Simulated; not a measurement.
input.yaml

```yaml
crystal:
  lattice:
    - [-2.8183043902, 2.8183043902, 1.538794197]
    - [2.8183043902, -2.8183043902, 1.538794197]
    - [2.8183043902, 2.8183043902, -1.538794197]
  atoms:
    - { symbol: Zr, position: [0.0, 0.0, 0.0] }
    - { symbol: Zr, position: [0.75, 0.25, 0.5] }
hamiltonian:
  xc: lda
  pseudopotentials:
    kind: paw
    paw:
      Zr: "pseudopotentials/Zr.paw"
basis:
  ecutwfc: 420
  fft_grid_basis: typed
kpoints:
  mp_grid: { grid: [12, 12, 8], shift: [0, 0, 0] }
magnetization:
  spin_polarized: false
scf:
  occupations: { method: fermi_dirac, width: 0.1 }
relax:
  max_steps: 60
  f_tol: 0.01
  cell: {}
output:
  write_density: true
  write_potential: true
  elf: true
  volumetric_format: npy
```

Output

```
Warning: the record states the generating functional pbe (its physics header spells it `PBE`), which answers neither for hamiltonian.xc's functional nor for the lda family's — results may be inconsistent (PPs are generated against a specific XC)
Warning: crystal.symmetry: narrowed to the stabiliser of the k-point mesh — unitary ops 16 → 4; excluded 12 operations that carry a point of the 12×12×8 mesh (shift [0, 0, 0]) off the mesh (the run samples exactly the mesh kpoints.mp_grid names, as under crystal.symmetry.detect: false, and its converged state has the mesh's symmetry, not the crystal's; ε∞, the Born charges and the force constants of a linear response (`dielectric:` by the response, `phonons.method: dfpt`) are averaged over those of the crystal's operations that the state keeps within a tolerance, where `mesh_tensors`, `unaveraged_element` or `gamma_mean_max_change_ev_ang2` stands beside them; a row that `dielectric.field_direction` solves alone is averaged likewise, with nothing beside; a Γ-centred mesh of equal divisions is mapped onto itself by every operation and keeps the whole group, as does a half-shifted one under kpoints.further_shifts: images)
Engine: dft, aarch64-unknown-linux-gnu
Pseudopotentials: kind: paw
Pseudopotential: Zr, paw, valence charge 12, recommended cutoff 420 eV (normal) 
Functional definition: SPW92
  exchange = slater_x
  correlation = pw_c
Crystal: 2 atoms, lattice volume = 48.890 Å³
Basis set: ecut = 420 eV, 957 PW (Γ)
Bands: 16, of which v1, the nominal top of the filled ones, is band 12 counted from 1 (11 counted from 0)
Symmetry: 4 space group operations
k-points: 320 of 1152
Non-local potential: Zr, projectors of the file, l = 0: 3, l = 1: 2, l = 2: 2, l = 3: 2
PAW form: soft (Blöchl's): semilocal exchange-correlation on the pseudo side does not see the compensation charge
PAW frozen core: Zr, regenerated for the run's functional, and the local potential with it (the file was generated under x = pbe(κ = 0.804, μ = 0.2195149727645171), c = pbe(β = 0.06672455060314922))
PAW one-centre angular grid: Zr, 590 points (default); XC on 64 Gauss nodes
Initial density: superposition of atomic densities (neutral atoms: chi_scale 0, normalization atom), corrected by the library's trained network
Initial wavefunctions: pseudopotential atomic-orbital guess
Functional: x = slater, c = lda
SCF iter   1: F=—  HF=-8153.945095 eV  |F-HF|=—  |Δ(HF+E_count)|=         —  Δρ=6.15e-3  dr2=1.32e-2  ethr=1.77e-3  ⟨swp⟩=4.9  Hψ=21740  notcnv=0
SCF iter   2: F=—  HF=-8153.942496 eV  |F-HF|=—  |Δ(HF+E_count)|=   2.60e-3  Δρ=3.45e-3  dr2=4.54e-3  ethr=5.49e-5  ⟨swp⟩=1.0  Hψ=7680  notcnv=0
SCF iter   3: F=—  HF=-8153.941696 eV  |F-HF|=—  |Δ(HF+E_count)|=   8.00e-4  Δρ=5.30e-4  dr2=1.10e-4  ethr=1.89e-5  ⟨swp⟩=3.0  Hψ=9077  notcnv=0
SCF iter   4: F=—  HF=-8153.941675 eV  |F-HF|=—  |Δ(HF+E_count)|=   2.10e-5  Δρ=1.19e-4  dr2=7.28e-6  ethr=4.56e-7  ⟨swp⟩=2.0  Hψ=8163  notcnv=0
SCF iter   5: F=—  HF=-8153.941673 eV  |F-HF|=—  |Δ(HF+E_count)|=   1.32e-6  Δρ=3.55e-5  dr2=3.30e-7  ethr=3.03e-8  ⟨swp⟩=2.2  Hψ=6548  notcnv=0
SCF iter   6: F=-8153.941673 eV  HF=-8153.941673 eV  |F-HF|=2.11e-9  |Δ(HF+E_count)|=   8.68e-9  Δρ=4.74e-6  dr2=9.58e-9  ethr=4.17e-10  ⟨swp⟩=7.0  Hψ=28409  notcnv=0
SCF 1 converged in 6 iterations: F = -8153.941673 eV  dr2 = 9.58e-9
relax step   1: F+E_penalty+E_count = -8153.94167329 eV  Δ(F+E_penalty+E_count) = +0.000e0 eV  max|allowed force component| = 1.600e-3 eV/Å  Δτ_max = 0.0000 Å  P = -8.449 GPa  Ω = 48.890 Å³  (6 SCF iters, dr2 threshold 1.00e-7 eV, accepted)
Crystal: 2 atoms, lattice volume = 42.089 Å³
...
iter 7 did not close the SCF: its close was put off for the readings that it lacked (scf_convergence_deferred on its scf_iter line)
SCF iter   7: F=-8154.959913 eV  HF=-8154.959913 eV  |F-HF|=0.00e0  |Δ(HF+E_count)|=  1.82e-12  Δρ=7.60e-10  dr2=1.82e-16  ethr=1.00e-12  ⟨swp⟩=1.0  Hψ=5120  notcnv=0
SCF iter   8: F=-8154.959913 eV  HF=-8154.959913 eV  |F-HF|=9.09e-13  |Δ(HF+E_count)|=  9.09e-13  Δρ=1.29e-10  dr2=2.99e-18  ethr=1.00e-12  ⟨swp⟩=1.9  Hψ=13597  notcnv=0
SCF 28 converged in 8 iterations: F = -8154.959913 eV  dr2 = 2.99e-18
relax step  28: F+E_penalty+E_count = -8154.95991270 eV  Δ(F+E_penalty+E_count) = -1.986e-4 eV  max|allowed force component| = 7.344e-4 eV/Å  Δτ_max = 0.0000 Å  P = +0.022 GPa  Ω = 43.586 Å³  stress off target by 3.40e-2 GPa  SCF on the basis re-selected at this cell (its energy is not comparable with the rows above)  (8 SCF iters)
basis re-selected at this cell: Δ(F+E_penalty+E_count) = -1.986e-4 eV, ΔP = +0.003 GPa vs the last step (what re-selecting the basis moved, of the pressure what is left beyond the Pulay correction that the steps carried, after the strain that the cell walked since its last selection, with what the two solves' SCF thresholds leave and, on support functions, any second-order correction that the steps lacked; it is no measure of the basis error at this ecutwfc). This SCF's stress stands 3.40e-2 GPa from its target on what of the cell is left free (relax.cell.stress_tol is 5.00e-2 GPa) and its largest allowed force component is 7.34e-4 eV/Å (relax.f_tol is 1.00e-2 eV/Å): within both
SCF converged after 8 iterations
Free energy (F): -8154.959913 eV
Harris-Foulkes:  -8154.959913 eV  (|F-HF|=9.09e-13)
Internal energy: -8154.888051 eV  (E = F + TS)
E sigma→0 (E₀):  -8154.923982 eV
Entropy (-TS):   -0.071862 eV (-35.931 meV/atom)
Fermi energy:    14.794055 eV
--- Per-component energies (eV) ---
  E_band       = -170.656424
  E_kinetic    = 669.628551
  E_local      = -1201.488826  (includes V_loc(G=0)·N_el)
  E_nonlocal   = 170.289208
  E_hartree    = 370.551120
  E_xc         = -321.609333
  E_vxc        = -382.094853  (∫ρ·V_xc dr)
  E_paw        = -5699.007187  (= ΣΔE_a)
  E_vpaw       = -168.092792  (= ΣTr[D̂ρ^β])
  E_aug_tail   = 0.000047  (compensation charges beyond the density's cutoff)
  E_ewald      = -2143.992432
  E_core_change = 0.740802  (= ΣΔE_core)
  E_smearing   = -0.071862  (= −TS)
  E_closure    = 0.000000  (closes the sum)
  Σ components = -8154.959913   (vs F -8154.959913, Δ=0.00e0)
--- Forces (eV/Å), atoms counted from 1 ---
  atom   1  Zr    -0.00073437     0.00073437    -0.00000000
  atom   2  Zr     0.00073437    -0.00073437     0.00000000
  max |Σ_I F_I| component: 0.00e0 eV/Å
--- Stress (GPa, compression-positive) ---
        0.021018       0.010332       0.003715
        0.010332       0.021018       0.003715
        0.003715       0.003715       0.023652
  P = ⅓ Tr σ = 0.0219 GPa (0.219 kbar)
--- Band table (eV; the first three rows and the last of 320) ---
  k-point 0: bands = ["-33.7404", "-33.5458", "-12.4249", "-11.3532", "-11.3477", "-11.2046", "-11.1892", "-11.1890", "9.0795", "11.6091", "15.6824", "15.7085", "15.7170", "16.2235", "16.4146", "16.4227"]
  k-point 1: bands = ["-33.7331", "-33.5534", "-12.3817", "-11.3470", "-11.3418", "-11.2549", "-11.1953", "-11.1953", "9.2183", "11.6106", "15.6061", "15.6198", "15.6520", "15.9566", "16.3162", "16.3240"]
  k-point 2: bands = ["-33.7124", "-33.5749", "-12.2577", "-11.3963", "-11.3294", "-11.3247", "-11.2133", "-11.2126", "9.6134", "11.5652", "15.3386", "15.3778", "15.5285", "15.5551", "16.0812", "16.0894"]
  k-point 319: bands = ["-33.5242", "-33.5242", "-12.3308", "-12.3308", "-11.5072", "-11.5072", "-11.4748", "-11.4748", "11.7507", "11.7507", "13.5921", "13.5921", "16.7812", "16.7812", "17.2159", "17.2159"]
--- Relaxed structure (26 steps of the walk, 25 accepted, 2 SCFs on fresh bases) ---
  F+E_penalty+E_count = -8154.95991270 eV   max|allowed force component| = 7.344e-4 eV/Å   (the final SCF, on the basis selected at the relaxed cell)
  cell:  # Å, volume = 43.5860 Å³
    - [-1.7397421435851927, 2.1152574302861864, 1.5490190046408734]
    - [2.1152574302861864, -1.7397421435851927, 1.5490190046408734]
    - [3.5451313612666957, 3.5451313612666957, -0.8612620692690784]
  atoms:
    - { symbol: Zr, position: [0.04093203013230744, -0.04093203013230744, -2.3045955645734506e-19] }
    - { symbol: Zr, position: [0.7090679698676923, 0.2909320301323075, 0.4999999999999998] }
```

The run behind this (2 atoms in its input) needed 2.4 min (wall time) on 2 threads of Arm Neoverse V2. The host was shared with other jobs. The program was a development build.
